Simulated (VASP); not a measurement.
**Pd (an interface model): relaxation of cell and atoms with PBE**

The system is Pd (an interface model).

```
Pd
1.0
     2.78495    0.00000    0.00000
    -1.39248    2.41184    0.00000
     0.00000    0.00000   40.93030
Pd
18
Direct
  0.00000 0.00000 0.00000
  0.33333 0.66667 0.05556
  0.66667 0.33333 0.11111
  0.00000 0.00000 0.16667
  0.33333 0.66667 0.22222
  0.66667 0.33333 0.27778
  0.00000 0.00000 0.33333
  0.33333 0.66667 0.38889
  0.66667 0.33333 0.44444
  0.00000 0.00000 0.50000
  0.66667 0.33333 0.55556
  0.33333 0.66667 0.61111
  0.00000 0.00000 0.66667
  0.66667 0.33333 0.72222
  0.33333 0.66667 0.77778
  0.00000 0.00000 0.83333
  0.66667 0.33333 0.88889
  0.33333 0.66667 0.94444
```

The cell was built by a generator and needn't be a form met in nature.

```yaml
Program: VASP 6.6.1
Task: relaxation of cell and atoms
Functional: PBE
Potentials_or_basis: VASP PAW PBE potentials, release 64 (Pd)
Cutoff: 520 eV
k_mesh: 19 × 19 × 2
Occupations: methfessel-paxton, width 0.1 eV
Spin: no spin polarisation
Dipole_correction: no
Further_INCAR_settings: ALGO = Normal; EDIFF = 1e-06; IBRION = 2; EDIFFG = -0.01; NSW = 90; ISIF = 3
```

```json
{"Relaxed volume": "15.31 Å³/atom", "Relaxed cell": "a = 2.785 Å, b = 2.785 Å, c = 41.018 Å, α = 90.00°, β = 90.00°, γ = 120.00°", "Space group after relaxing (to 0.05 Å)": "P6_3/mmc (No. 194)", "Energy gained by relaxing": "0.1 meV/atom", "Ionic steps": "6", "Pressure after relaxing": "-0.1 GPa", "Largest force after relaxing": "0.010 eV/Å", "Band gap on the k mesh": "none (metal or under the smearing width)"}
```

Forces on the atoms (eV/Å):
```
Pd   0.000  0.000  0.000
Pd   0.000  0.000 -0.002
Pd   0.000  0.000  0.010
Pd   0.000  0.000  0.010
Pd   0.000  0.000  0.002
Pd   0.000  0.000 -0.002
Pd   0.000  0.000 -0.010
Pd   0.000  0.000 -0.010
Pd   0.000  0.000  0.002
Pd   0.000  0.000  0.000
Pd   0.000  0.000 -0.002
Pd   0.000  0.000  0.010
Pd   0.000  0.000  0.010
Pd   0.000  0.000  0.002
Pd   0.000  0.000 -0.002
Pd   0.000  0.000 -0.010
Pd   0.000  0.000 -0.010
Pd   0.000  0.000  0.002
```

Stress tensor (GPa, compression positive):
```
-0.14  0.00  0.00
 0.00 -0.14  0.00
 0.00  0.00  0.01
```

The path:
```
step  energy change (eV)  largest force (eV/Å)  pressure (GPa)  volume (Å³)
   1              0.0000                0.0657            0.26       274.92
   2             -0.0016                0.0344           -0.14       275.60
   3             -0.0016                0.0325           -0.16       275.64
   4             -0.0019                0.0182           -0.13       275.58
   5             -0.0020                0.0189           -0.08       275.49
   6             -0.0021                0.0099           -0.09       275.52
```

Final structure:
```
CELL_PARAMETERS angstrom
2.78495 0.00000 0.00000
-1.39248 2.41184 0.00000
0.00000 0.00000 41.01844
ATOMIC_POSITIONS crystal
Pd 0.00000 0.00000 0.00000
Pd 0.33333 0.66667 0.05577
Pd 0.66667 0.33333 0.11118
Pd 0.00000 0.00000 0.16666
Pd 0.33333 0.66667 0.22221
Pd 0.66667 0.33333 0.27779
Pd 0.00000 0.00000 0.33334
Pd 0.33333 0.66667 0.38882
Pd 0.66667 0.33333 0.44423
Pd 0.00000 0.00000 0.50000
Pd 0.66667 0.33333 0.55577
Pd 0.33333 0.66667 0.61118
Pd 0.00000 0.00000 0.66666
Pd 0.66667 0.33333 0.72221
Pd 0.33333 0.66667 0.77779
Pd 0.00000 0.00000 0.83334
Pd 0.66667 0.33333 0.88882
Pd 0.33333 0.66667 0.94423
```

Levels at points of the mesh, in eV from the Fermi level:
```
           k point  band 86  band 87  band 88  band 89  band 90  band 91  band 92  band 93  band 94  band 95
(0.00, 0.00, 0.00)    -0.88    -0.88    -0.79    -0.79    -0.59    -0.59    -0.52    -0.52    -0.50    -0.49
(0.00, 0.00, 0.50)    -0.96    -0.96    -0.96    -0.70    -0.70    -0.70    -0.70    -0.42    -0.42    -0.42
```

It took 64 min on 4 MPI ranks on Intel(R) Xeon(R) Platinum 8375C CPU @ 2.90GHz (Ice Lake), on a shared host, peak memory 1.6 GiB a rank.
